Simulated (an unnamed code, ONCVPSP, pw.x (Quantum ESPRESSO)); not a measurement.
# Equation-of-state test of one ONCV potential (As)

| Quantity | Value |
| --- | --- |
| Element | As (Z = 33) |
| Generator | ONCVPSP 4.0.1.1 (patched build) |
| Type | optimised norm-conserving Vanderbilt (ONCV) |
| Functional | PBE |
| Relativity | scalar-relativistic |
| Frozen core | [Ar] 3d10 |
| Valence charge | 5 |
| Reference configuration | 4s2 4p3 |
| Partial waves | 4s: rc 1.60 bohr, ncon 3, nbas 7, qcut 5.1 1/bohr, 2 projectors, debl 0.4 Ha; 4p: rc 2.10 bohr, ncon 3, nbas 7, qcut 2.1 1/bohr, 2 projectors, debl 1.4 Ha; d scattering state at 0.28 Ha: rc 2.10 bohr, ncon 3, nbas 7, qcut 4.8 1/bohr, 2 projectors, debl 2.4 Ha |
| Local potential | polynomial inside 1.50 bohr (lpopt 3, dvloc0 0 Ha) |
| Core correction | Teter function fitted to the true core (icmod 2), fcfact 0.15 |

In the s channel the program set the typed energies aside and used -0.533, 0.250 Ha.

Crystal test: bcc As in pw.x 7.5, no spin, 14³ k-points, Fermi–Dirac smearing 0.01 Ry, cutoffs 50/200 Ry. The reference is all-electron LAPW (unnamed code) with the same functional, mesh and smearing; V0 and B0 come from Birch–Murnaghan fits to the pressures at five volumes. Errors are pseudo minus all-electron; Δ is the rms difference of the E(V) curves that follow from these fits, minima aligned, over ±6 % about the mean V0. Mesh and smearing are coarse, so the numbers serve the comparison and aren't converged zero-temperature values; the lattice is a test structure that the element need not adopt.

All-electron: a0 = 3.365 Å (V0 = 19.05 Å³/atom), B0 = 81.7 GPa.

**Question.** How far does the potential miss the all-electron equation of state?

**Answer.** mean pressure error (GPa): -0.38; a0 (Å): 3.360; a0 error (%): -0.16; B0 error (%): +0.7; Δ (meV/atom): 1.6.

```csv
V (Å³/atom),P all-electron (GPa),P pseudo (GPa)
18.145,4.42,3.98
18.622,1.94,1.54
19.100,-0.22,-0.60
19.578,-2.11,-2.46
20.055,-3.75,-4.08
```

**Question.** At the middle volume, how do free energy and pressure move when the wave cutoff is lowered (ecutrho kept at four times it)?

**Answer.**

```json
{"cutoff (Ry)": "22", "shift of F (meV/atom)": "+28.6", "shift of P (GPa)": "-1.43"}
{"cutoff (Ry)": "30", "shift of F (meV/atom)": "+3.0", "shift of P (GPa)": "-0.04"}
{"cutoff (Ry)": "40", "shift of F (meV/atom)": "+0.9", "shift of P (GPa)": "+0.01"}
```

The run at the middle volume (104 k-points, 6 iterations) took about 11 s on one core of a shared host (Neoverse-N1, 64 threads, 124 GiB, load 61).
